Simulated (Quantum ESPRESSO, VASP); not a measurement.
Given: the input of a run of Quantum ESPRESSO 7.5 on Ge4I. The cell comes from a database or a generator and needn't be the stable form of this composition.

Contents of pw.in:

```
&CONTROL
  calculation = 'scf'
  prefix = 'pwscf'
  outdir = './tmp'
  pseudo_dir = './pseudo'
  tprnfor = .true.
  tstress = .true.
  disk_io = 'nowf'
/
&SYSTEM
  ibrav = 0
  nat = 5
  ntyp = 2
  ecutwfc = 55
  ecutrho = 440
  nbnd = 42
  occupations = 'smearing'
  smearing = 'fd'
  degauss = 0.00367493
/
&ELECTRONS
  conv_thr = 1d-09
  electron_maxstep = 120
  mixing_beta = 0.5
/
ATOMIC_SPECIES
Ge    72.6300 ge_pbe_v1.4.uspp.F.UPF
I    126.9045 I.pbe-n-kjpaw_psl.0.2.UPF
CELL_PARAMETERS angstrom
   2.7916241300   -1.7044635600    0.0000000000
   2.7916241300    1.7044635600    0.0000000000
  -0.4399820000    0.0000000000   13.3041643900
ATOMIC_POSITIONS crystal
Ge     0.5664407000    0.5664407000    0.7907624200
Ge     0.2110909700    0.2110909700    0.5967549100
Ge     0.7889090300    0.7889090300    0.4032450900
Ge     0.4335593000    0.4335593000    0.2092375800
I      0.0000000000    0.0000000000    0.0000000000
K_POINTS automatic
9 9 2 0 0 0
```

Potentials or basis: SSSP 1.3 efficiency PBE.

Launch:

```console
$ OMP_NUM_THREADS=1 pw.x -in pw.in > pw.out
```

Task: Set up the same calculation for VASP 6.6.1. Potentials or basis there: PBE PAW files Ge_d, I, 520 eV.

Result: As run (cutoffs and basis follow the program's own potentials, and thresholds, step limits or extra output files can differ):

INCAR

```
PREC = Accurate
ENCUT = 520
EDIFF = 1E-7
ISMEAR = -1
SIGMA = 0.05
LREAL = F
LASPH = T
NELM = 100
ALGO = Normal
ISIF = 2
LWAVE = F
LCHARG = F
GGA = PE
NBANDS = 40
```

Contents of KPOINTS:

```
regular mesh
0
Gamma
  9 9 2
```

The input POSCAR:

```
Ge4I
1.0
    2.7916241300     -1.7044635600      0.0000000000
    2.7916241300      1.7044635600      0.0000000000
   -0.4399820000      0.0000000000     13.3041643900
Ge I
4 1
Direct
    0.5664407000      0.5664407000      0.7907624200
    0.2110909700      0.2110909700      0.5967549100
    0.7889090300      0.7889090300      0.4032450900
    0.4335593000      0.4335593000      0.2092375800
    0.0000000000      0.0000000000      0.0000000000
```

Potentials or basis: VASP PAW PBE potentials, release 64 (Ge_d, I).

Launch:

```console
$ cat potpaw_PBE.64/Ge_d/POTCAR potpaw_PBE.64/I/POTCAR > POTCAR
$ mpirun -np 1 vasp_std > vasp.out
```

Both were run:

|  | Quantum ESPRESSO | VASP |
| --- | --- | --- |
| Pressure | -3.9 GPa | -3.9 GPa |
| Largest force | 0.658 eV/Å | 0.665 eV/Å |

Pressure is positive in compression.

Wall times: PBE single point in Quantum ESPRESSO, 2.2 min on one thread of Intel Xeon 6975P-C (Granite Rapids). The times give a sense of scale, and aren't a controlled comparison. The hosts were shared with other jobs, which can slow a run.
